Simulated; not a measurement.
A free-standing sheet of 3 atoms a cell, a = 3.753 Å, b = 3.753 Å, 3.45 Å between its outer atoms.

Level of theory: DFT PBE+D3(BJ), scalar-relativistic, plane waves, PAW. Plane waves to 420 eV, a k mesh through Γ of 12×12×1 on the computed 3-atom cell and Gaussian smearing (0.10 eV); no spin polarisation. No periodic images along c.

Path Γ–M–K–Γ, 16 steps a segment, one row in 4; levels in eV from the Fermi level, bands counted among those of the PAW valence electrons:

```csv
k (1/Å),point,band 21,band 22,band 23,band 24,band 25,band 26
0.000,Γ,-0.81,-0.01,-0.01,0.55,3.62,4.15
0.242,,-1.11,-0.82,-0.14,1.28,3.55,4.38
0.483,,-1.69,-1.17,-0.41,1.10,2.99,4.83
0.725,,-2.15,-0.79,-0.66,0.34,2.49,4.26
0.967,M,-2.33,-0.75,-0.59,-0.02,2.25,3.95
1.106,,-2.69,-1.04,-0.56,0.20,2.47,4.29
1.246,,-3.26,-1.65,-0.51,0.53,2.70,4.76
1.385,,-3.46,-2.21,-0.45,0.74,2.47,5.46
1.525,K,-3.46,-2.44,-0.42,0.81,2.31,5.70
1.804,,-3.54,-1.84,-0.59,0.91,2.77,4.98
2.083,,-2.55,-1.11,-0.80,1.42,3.45,4.03
2.362,,-1.28,-0.97,-0.20,1.41,3.50,4.39
2.641,Γ,-0.81,-0.01,-0.01,0.55,3.62,4.15
```

```yaml
Band_gap_on_the_sampled_k_points: none (metal or semimetal)
Work_function: 5.56 eV
```

(1) It is made of Se and Sn. What are its formula and structure?

## Answers

(1) SnSe2.

```
CELL_PARAMETERS angstrom
3.75304 0.00000 0.00000
-1.87652 3.25023 0.00000
0.00000 0.00000 32.00000
ATOMIC_POSITIONS crystal
Sn 0.00000 0.00000 0.50000
Se 0.33333 0.66667 0.55387
Se 0.33333 0.66667 0.44613
```

Other structures weren't ruled out.

Cost: 1 run of about 4 core-minutes, on Intel Xeon Processor @ 2.50GHz (Skylake/Cascade Lake) (shared hosts).